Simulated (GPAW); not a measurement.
## Collinear magnetic orders of free-standing triangular V monolayer, spacing 3.216 A with GPAW

A self-consistent run ends on one state, which hangs on the start. Several orders of free-standing triangular V monolayer, spacing 3.216 A are started in GPAW and their energies compared.

Calculated with GPAW 26.7.0; LDA; plane waves with GPAW's PAW setups, scalar-relativistic.

## 1. The starting structure

The cell holds 1 atom: 1 V. Cell: a = 3.216 Å, b = 3.216 Å, c = 14.000 Å, α = 90.0°, β = 90.0°, γ = 120.0°. model lattice. Vacuum lies along c.

Structure file:

```
V
1.0
     3.21600    0.00000    0.00000
    -1.60800    2.78514    0.00000
     0.00000    0.00000   14.00000
V
1
Direct
  0.00000 0.00000 0.50000
```

## 2. Order 1, typed as ferro +

The parallel start comes first: it fits the smallest cell, keeps the most symmetry and shows whether parallel moments form.

Input file order1.py:

```python
import json
import numpy as np
from ase import Atoms
from ase.parallel import paropen, parprint
from gpaw import GPAW

atoms = Atoms(['V'],
    cell=[[3.216, 0.0, 0.0],
         [-1.608, 2.785138, 0.0],
         [0.0, 0.0, 14.0]],
    scaled_positions=[[0.0, 0.0, 0.5]],
    pbc=True,
    magmoms=[1.5])
atoms.calc = GPAW(mode={'name': 'pw', 'ecut': 550},
    xc='LDA',
    kpts={'size': (10, 10, 1), 'gamma': True},
    occupations={'name': 'fermi-dirac', 'width': 0.1},
    convergence={'density': 1e-05, 'energy': 1e-05},
    maxiter=200,
    symmetry={'tolerance': 1e-4},
    txt='order1.txt')
e = atoms.get_potential_energy(force_consistent=True)
res = {'free_energy': e, 'energy_sigma0': atoms.get_potential_energy(), 'fermi_energy': atoms.calc.get_fermi_level()}
res['moments'] = atoms.get_magnetic_moments().tolist()
res['total'] = atoms.get_magnetic_moment()
parprint('site moments (muB):', np.round(res['moments'], 3))
parprint(f"total moment: {res['total']:.3f} muB")
parprint(f'free energy: {e:.6f} eV')
atoms.calc.write('order1.gpw')
with paropen('results.json', 'w') as f:
    json.dump(res, f)
```

Started as:

```sh
OMP_NUM_THREADS=1 mpirun -n 2 gpaw python order1.py > order1.log
```

Output:

```text
site moments (muB): [2.763]
total moment: 3.762 muB
free energy: -5.743152 eV

--- order1.txt ---
Input parameters:
  mode=PW(ecut=550),
  convergence={'density': 1e-05, 'energy': 1e-05},
  kpts=MonkhorstPack(size=(10, 10, 1), gamma=True),
  maxiter=200,
  occupations=Occupations(name='fermi-dirac', width=0.1),
  symmetry=Symmetry(tolerance=0.0001),
  xc=XC(name='LDA')

Diagonalizing LCAO Hamiltonian
Converting LCAO to pw mode

       V

Atoms  # Å, Bohr magnetons
|   | symbol |        x |        y |        z |    initial magnetic moments |
|---|--------|----------|----------|----------|-----------------------------|
| 0 |      V | 0.000000 | 0.000000 | 7.000000 | ( 0.0000,  0.0000,  1.5000) |

Unit cell  # Å
| periodic |         x |        y |         z |   lengths |     angles |
|----------|-----------|----------|-----------|-----------|------------|
|      yes |  3.216000 | 0.000000 |  0.000000 |  3.216000 |  90.000000 |
|      yes | -1.608000 | 2.785138 |  0.000000 |  3.216000 |  90.000000 |
|      yes |  0.000000 | 0.000000 | 14.000000 | 14.000000 | 119.999997 |

Number of symmetries: 24

BZ-sampling:
  Number of BZ points: 100
  Number of IBZ points: 14

  Monkhorst-Pack size: [10, 10, 1]
  Monkhorst-Pack shift: [0.05, 0.05, 0.0]

K-points  # in reciprocal-cell coordinates
|     |                                coordinates |     weight |
|-----|--------------------------------------------|------------|
|   0 | (  0.00000000,   0.00000000,   0.00000000) | 0.01000000 |
|   1 | (  0.10000000,   0.00000000,   0.00000000) | 0.06000000 |
|   2 | (  0.20000000,  -0.10000000,   0.00000000) | 0.06000000 |
|   3 | (  0.20000000,   0.00000000,   0.00000000) | 0.06000000 |
|   4 | (  0.30000000,  -0.10000000,   0.00000000) | 0.12000000 |
|   5 | (  0.30000000,   0.00000000,   0.00000000) | 0.06000000 |
|   6 | (  0.40000000,  -0.20000000,   0.00000000) | 0.06000000 |
|   7 | (  0.40000000,  -0.10000000,   0.00000000) | 0.12000000 |
|   8 | (  0.40000000,   0.00000000,   0.00000000) | 0.06000000 |
|   9 | (  0.40000000,   0.30000000,   0.00000000) | 0.06000000 |
| ... |                                            |            |
|  13 | (  0.50000000,   0.50000000,   0.00000000) | 0.03000000 |

Plane wave coefficients: 3690
Cutoff: 550.0 eV

Spin-components: 2 (collinear spins)
Bands:           13
Projectors:      6
Spin-degeneracy: 1
Datatype:        complex128

Parallelization:
  kpt:    2
  domain: 1
  band:   1

Density:
  Valence electrons: 13.0
  Components: 2
  Grid points: [18 18 80]
  Charge: 0.0  # |e|

Potential:
  Grid points: [18 18 80]

species:
  V:
    name:    Vanadium
    Z:       23.0
    valence: 13
    core:    10
    charge:  0.0  # [|e|]
    compensation charges:
      type: gauss
      rc: 0.37  # [Å]
      lmax: 2
    cutoffs:
      filter: 2.14  # [Å]
      core: 0.96  # [Å]
    projectors
    | kind |    occ | energy [eV] | rcut [Å] |
    |------|--------|-------------|----------|
    |   3s |  2.000 |     -69.819 |    1.254 |
    |   4s |  2.000 |      -4.846 |    1.254 |
    |   3p |  6.000 |     -43.961 |    1.281 |
    |   4p |  0.000 |      -1.526 |    1.281 |
    |   3d |  3.000 |      -5.381 |    1.169 |
    |    d |        |      21.830 |    1.169 |

    Using partial waves for V as LCAO basis

Reference energy: -25767.601835  # eV

eigensolver:
  PPCG
  Converge bands: occupied
  niter=2

density mixing:
  MSR1-Mixer
  Pratt-step length: 0.05
  Maximum mixing coefficient: 0.75
  Old densities: 10
  SVD Regularization: 0.005
  Good broyden scale: 1.0
  Trust region scale: 1.0
  Backstep threshold: 4.0
  History deletion threshold: 6.0
  Fourier metric: weight=20.0, sigma=0.015

occupation numbers:
  Fermi-Dirac:
    width: 0.1000  # eV

poisson solver:
  ecut: 4400.0  # eV

xc functional:
  name: None

convergence criteria:
- Maximum integral of absolute [dens]ity change: 1e-05 electrons / valence electron
- Maximum [total energy] change in last 3 cyles: 1e-05 eV / valence electron
- Maximum integral of absolute [eigenst]ate change: 4e-08 eV^2 / valence electron
maximum number of iterations: 200

SCF iterations
|iter     |      energy | eigst |  dens |  magmom |
|---------|-------------|-------|-------|---------|
|iter:   1|       0s |   -5.388408 | +0.22 |       |  +1.5048|
|iter:   2|       1s |   -5.360696 | -1.34 | -0.82 |  +1.5580|
|iter:   3|       2s |   -5.657572 | -1.61 | -0.84 |  +2.6715|
|iter:   4|       3s |   -5.752332 | -1.06 | -0.99 |  +3.4394|
|iter:   5|       4s |   -5.678606 | -1.62 | -1.18 |  +3.4698|
|iter:   6|       5s |   -5.683877 | -2.72 | -1.63 |  +3.6507|
|iter:   7|       6s |   -5.685554 | -3.71 | -2.20 |  +3.7068|
|iter:   8|       7s |   -5.686192 | -4.06 | -2.54 |  +3.7680|
|iter:   9|       9s |   -5.686198 | -5.23 | -3.13 |  +3.7642|
|iter:  10|      10s |   -5.686181c| -5.80 | -3.54 |  +3.7618|
|iter:  11|      11s |   -5.686179c| -6.47 | -4.21 |  +3.7621|
|iter:  12|      12s |   -5.686178c| -6.97 | -4.70 |  +3.7620|
|iter:  13|      13s |   -5.686177c| -7.42c| -5.64c|  +3.7620|

Converged in 13 steps
Energy contributions relative to reference atoms: (reference = -25767.601835)

Energy contributions:
  Kinetic:          -5.887313
  Coulomb:           6.617108
  Zero:              0.052503
  External:          0.000000
  Xc:               -6.411502
  Entropy:          -0.113948
  Spinorbit:         0.000000
  ----------------------------
  Free energy:      -5.743152
  Extrapolated:     -5.686177

dipole moment: (-3.813980, -6.606008, -0.000000)  # |e|*Ang

Total magnetic moment: (0.000000, 0.000000, 3.761950)

Local magnetic moments
|        x |        y |        z |
|----------|----------|----------|
| 0.000000 | 0.000000 | 2.763002 |  # V    0

Fermi level: -2.689
Eigenvalues  # (at kpt = [0.000, 0.000, 0.000])
| band index |      eig [eV] | occ [0-1] |      eig [eV] | occ [0-1] |
|------------|---------------|-----------|---------------|-----------|
|          0 |       -67.093 |     1.000 |       -64.385 |     1.000 |
|          1 |       -41.268 |     1.000 |       -38.629 |     1.000 |
|          2 |       -41.249 |     1.000 |       -38.629 |     1.000 |
|          3 |       -41.249 |     1.000 |       -38.493 |     1.000 |
|          4 |        -6.907 |     1.000 |        -5.382 |     1.000 |
|          5 |        -3.498 |     1.000 |        -1.318 |     0.000 |
|          6 |        -3.206 |     0.994 |        -1.246 |     0.000 |
|          7 |        -3.206 |     0.994 |        -0.826 |     0.000 |
|          8 |        -2.353 |     0.033 |        -0.826 |     0.000 |
|          9 |        -2.353 |     0.033 |         0.185 |     0.000 |
|         10 |        -2.334 |     0.028 |         0.185 |     0.000 |
|         11 |         1.196 |     0.000 |         1.490 |     0.000 |
|         12 |         2.279 |     0.000 |         2.531 |     0.000 |

No gap
No difference between direct/indirect transitions
```

The job ended after 17 s (2 MPI ranks of Arm Neoverse V1, shared host; peak memory 0.43 GiB; 33 s of CPU time).

Numbers from this step:

```yaml
magnetization: 3.762 μB
final_state: ferromagnetic
largest_moment: 2.763 μB
```

After 13 cycles the largest moment stands at 2.76 μB.

## 3. Order 2, typed as antiferro q=(0,1/2,0) +-

An opposed order shows whether the pairs that it reverses prefer unlike signs.

This order needs a doubled cell of 2 atoms. Its mesh is chosen so that both cells sample the same points.

order2.py is the script of step 2 with these lines changed:

```diff
@@ -6,12 +6,13 @@
 
-atoms = Atoms(['V'],
+atoms = Atoms(['V', 'V'],
     cell=[[3.216, 0.0, 0.0],
-         [-1.608, 2.785138, 0.0],
+         [-3.216, 5.570276, 0.0],
          [0.0, 0.0, 14.0]],
-    scaled_positions=[[0.0, 0.0, 0.5]],
+    scaled_positions=[[0.0, 0.0, 0.5],
+         [0.0, 0.5, 0.5]],
     pbc=True,
-    magmoms=[1.5])
+    magmoms=[1.5, -1.5])
 atoms.calc = GPAW(mode={'name': 'pw', 'ecut': 550},
     xc='LDA',
-    kpts={'size': (10, 10, 1), 'gamma': True},
+    kpts={'size': (10, 5, 1), 'gamma': True},
     occupations={'name': 'fermi-dirac', 'width': 0.1},
@@ -20,3 +21,3 @@
     symmetry={'tolerance': 1e-4},
-    txt='order1.txt')
+    txt='order2.txt')
 e = atoms.get_potential_energy(force_consistent=True)
@@ -28,3 +29,3 @@
 parprint(f'free energy: {e:.6f} eV')
-atoms.calc.write('order1.gpw')
+atoms.calc.write('order2.gpw')
 with paropen('results.json', 'w') as f:
```

Started as:

```sh
OMP_NUM_THREADS=1 mpirun -n 2 gpaw python order2.py > order2.log
```

Output:

```text
site moments (muB): [ 2.653 -2.653]
total moment: -0.000 muB
free energy: -11.476924 eV

--- order2.txt ---
Input parameters:
  mode=PW(ecut=550),
  convergence={'density': 1e-05, 'energy': 1e-05},
  kpts=MonkhorstPack(size=(10, 5, 1), gamma=True),
  maxiter=200,
  occupations=Occupations(name='fermi-dirac', width=0.1),
  symmetry=Symmetry(tolerance=0.0001),
  xc=XC(name='LDA')

Diagonalizing LCAO Hamiltonian
Converting LCAO to pw mode

         V
           V

Atoms  # Å, Bohr magnetons
|   | symbol |         x |        y |        z |    initial magnetic moments |
|---|--------|-----------|----------|----------|-----------------------------|
| 0 |      V |  0.000000 | 0.000000 | 7.000000 | ( 0.0000,  0.0000,  1.5000) |
| 1 |      V | -1.608000 | 2.785138 | 7.000000 | ( 0.0000,  0.0000, -1.5000) |

Unit cell  # Å
| periodic |         x |        y |         z |   lengths |     angles |
|----------|-----------|----------|-----------|-----------|------------|
|      yes |  3.216000 | 0.000000 |  0.000000 |  3.216000 |  90.000000 |
|      yes | -3.216000 | 5.570276 |  0.000000 |  6.432001 |  90.000000 |
|      yes |  0.000000 | 0.000000 | 14.000000 | 14.000000 | 119.999997 |

Number of symmetries: 4

BZ-sampling:
  Number of BZ points: 50
  Number of IBZ points: 26

  Monkhorst-Pack size: [10, 5, 1]
  Monkhorst-Pack shift: [0.05, 0.0, 0.0]

Plane wave coefficients: 7370
Cutoff: 550.0 eV

Spin-components: 2 (collinear spins)
Bands:           20
Projectors:      12
Spin-degeneracy: 1
Datatype:        complex128

Parallelization:
  kpt:    2
  domain: 1
  band:   1

Density:
  Valence electrons: 26.0
  Components: 2
  Grid points: [18 35 80]
  Charge: 0.0  # |e|

Potential:
  Grid points: [18 35 80]

[... setups left out ...]
Reference energy: -51535.203669  # eV

eigensolver:
  PPCG
  Converge bands: occupied
  niter=2

density mixing:
  MSR1-Mixer
  Pratt-step length: 0.05
  Maximum mixing coefficient: 0.75
  Old densities: 10
  SVD Regularization: 0.005
  Good broyden scale: 1.0
  Trust region scale: 1.0
  Backstep threshold: 4.0
  History deletion threshold: 6.0
  Fourier metric: weight=20.0, sigma=0.015

occupation numbers:
  Fermi-Dirac:
    width: 0.1000  # eV

poisson solver:
  ecut: 4400.0  # eV

xc functional:
  name: None

convergence criteria:
- Maximum integral of absolute [dens]ity change: 1e-05 electrons / valence electron
- Maximum [total energy] change in last 3 cyles: 1e-05 eV / valence electron
- Maximum integral of absolute [eigenst]ate change: 4e-08 eV^2 / valence electron
maximum number of iterations: 200

SCF iterations
|iter     |      energy | eigst |  dens |  magmom |
|---------|-------------|-------|-------|---------|
|iter:   1|       0s |  -10.956530 | +0.26 |       |  -0.0000|
|iter:   2|       6s |  -10.891052 | -1.14 | -0.83 |  -0.0000|
|iter:   3|      12s |  -11.245415 | -1.23 | -0.86 |  -0.0001|
|iter:   4|      19s |  -11.312938 | -1.17 | -0.94 |  +0.0019|
|iter:   5|      25s |  -11.775046 | -1.54 | -1.43 |  -0.0544|
|iter:   6|      31s |  -11.343545 | -1.73 | -0.79 |  +0.0018|
|iter:   7|      37s |  -11.342640 | -2.92 | -1.83 |  -0.0051|
|iter:   8|      43s |  -11.342415 | -3.62 | -2.16 |  -0.0037|
|iter:   9|      49s |  -11.343033 | -3.86 | -2.24 |  -0.0032|
|iter:  10|      55s |  -11.343002 | -4.59 | -2.66 |  -0.0013|
|iter:  11|      61s |  -11.343102c| -5.51 | -3.18 |  -0.0010|
|iter:  12|      67s |  -11.343115c| -5.77 | -3.58 |  -0.0004|
|iter:  13|      73s |  -11.343111c| -6.48 | -3.95 |  -0.0001|
|iter:  14|      80s |  -11.343111c| -7.03 | -4.47 |  -0.0001|
|iter:  15|      84s |  -11.343111c| -7.48c| -5.10c|  -0.0000|

Converged in 15 steps
Energy contributions relative to reference atoms: (reference = -51535.203669)

Energy contributions:
  Kinetic:         -13.895489
  Coulomb:          15.159418
  Zero:              0.113037
  External:          0.000000
  Xc:              -12.586263
  Entropy:          -0.267626
  Spinorbit:         0.000000
  ----------------------------
  Free energy:     -11.476924
  Extrapolated:    -11.343111

dipole moment: (-7.615889, -13.191110, 0.000000)  # |e|*Ang

Total magnetic moment: (0.000000, 0.000000, -0.000039)

Local magnetic moments
|        x |        y |         z |
|----------|----------|-----------|
| 0.000000 | 0.000000 |  2.653052 |  # V    0
| 0.000000 | 0.000000 | -2.653065 |  # V    1

Fermi level: -2.628
Eigenvalues  # (at kpt = [0.000, 0.000, 0.000])
| band index |      eig [eV] | occ [0-1] |      eig [eV] | occ [0-1] |
|------------|---------------|-----------|---------------|-----------|
|          0 |       -66.792 |     1.000 |       -66.792 |     1.000 |
|        ... |               |           |               |           |
|          4 |       -40.926 |     1.000 |       -40.926 |     1.000 |
|          5 |       -38.527 |     1.000 |       -38.527 |     1.000 |
|          6 |       -38.375 |     1.000 |       -38.375 |     1.000 |
|          7 |       -38.339 |     1.000 |       -38.339 |     1.000 |
|          8 |        -6.118 |     1.000 |        -6.118 |     1.000 |
|          9 |        -3.892 |     1.000 |        -3.892 |     1.000 |
|         10 |        -3.025 |     0.982 |        -3.025 |     0.982 |
|         11 |        -2.958 |     0.965 |        -2.958 |     0.965 |
|         12 |        -2.398 |     0.092 |        -2.398 |     0.092 |
|         13 |        -2.275 |     0.029 |        -2.275 |     0.029 |
|         14 |        -1.836 |     0.000 |        -1.836 |     0.000 |
|         15 |        -1.429 |     0.000 |        -1.429 |     0.000 |
|         16 |        -1.193 |     0.000 |        -1.193 |     0.000 |
|         17 |        -0.742 |     0.000 |        -0.742 |     0.000 |
|         18 |        -0.285 |     0.000 |        -0.285 |     0.000 |
|         19 |         0.157 |     0.000 |         0.157 |     0.000 |

No gap
No difference between direct/indirect transitions
```

The job ended after 93 s (2 MPI ranks; peak memory 0.68 GiB).

Read from the output:

- magnetization: 0 μB
- final state: antiferromagnetic
- largest moment: 2.653 μB

It lies 4.69 meV a seeded atom over the first start, and its largest moment is 2.65 μB against 2.76 μB.

## 4. Start 3: no spin polarisation

A run without seeds gives the energy of the state without moments.

Input file nospin.py:

```python
import json
import numpy as np
from ase import Atoms
from ase.parallel import paropen, parprint
from gpaw import GPAW

atoms = Atoms(['V'],
    cell=[[3.216, 0.0, 0.0],
         [-1.608, 2.785138, 0.0],
         [0.0, 0.0, 14.0]],
    scaled_positions=[[0.0, 0.0, 0.5]],
    pbc=True)
atoms.calc = GPAW(mode={'name': 'pw', 'ecut': 550},
    xc='LDA',
    kpts={'size': (10, 10, 1), 'gamma': True},
    occupations={'name': 'fermi-dirac', 'width': 0.1},
    convergence={'density': 1e-05, 'energy': 1e-05},
    maxiter=200,
    symmetry={'tolerance': 1e-4},
    txt='nospin.txt')
e = atoms.get_potential_energy(force_consistent=True)
res = {'free_energy': e, 'energy_sigma0': atoms.get_potential_energy(), 'fermi_energy': atoms.calc.get_fermi_level()}
parprint(f'free energy: {e:.6f} eV')
atoms.calc.write('nospin.gpw')
with paropen('results.json', 'w') as f:
    json.dump(res, f)
```

Started as:

```sh
OMP_NUM_THREADS=1 mpirun -n 2 gpaw python nospin.py > nospin.log
```

Output:

```text
free energy: -4.978299 eV

--- nospin.txt ---
Input parameters:
  mode=PW(ecut=550),
  convergence={'density': 1e-05, 'energy': 1e-05},
  kpts=MonkhorstPack(size=(10, 10, 1), gamma=True),
  maxiter=200,
  occupations=Occupations(name='fermi-dirac', width=0.1),
  symmetry=Symmetry(tolerance=0.0001),
  xc=XC(name='LDA')

Diagonalizing LCAO Hamiltonian
Converting LCAO to pw mode

       V

Atoms  # Å, Bohr magnetons
[...]
|------------|---------------|-----------|
|          0 |       -66.622 |     2.000 |
|          1 |       -40.999 |     2.000 |
|          2 |       -40.636 |     2.000 |
|          3 |       -40.636 |     2.000 |
|          4 |        -6.193 |     2.000 |
[...]
|          8 |        -1.944 |     0.001 |
|          9 |        -1.854 |     0.000 |
|         10 |        -1.854 |     0.000 |
|         11 |         1.236 |     0.000 |

No gap
No difference between direct/indirect transitions

[key lines of the parts left out:]
Free energy:      -4.978299
Converged in 14 steps
dipole moment: (-3.852301, -6.672381, -0.000000)  # |e|*Ang
Fermi level: -2.745
```

Wall time 9.5 s (2 MPI ranks); peak memory 0.36 GiB; 19 s of CPU time.

This step gave:

- final state: non-magnetic (no spin polarisation)

It lies 765 meV a seeded atom over the first start.

[end of part 1 of 2]

[Logs and program files are shortened in this print: banners, set-up blocks, solver, clock and traceback lines can be left out without a mark of their own.]

[Logs are printed without paths, hosts, clocks, repeated set-up lines and the standing remarks that a program may print on its own settings, such as how far it seeks lower states.]

[Hosts, paths, dates, database ids (printed as entryN), source tags and the programs' standing remarks are cut or masked in the printed files.]

[Where a cell is said to come from a database of computed structures, the database is the Materials Project.]
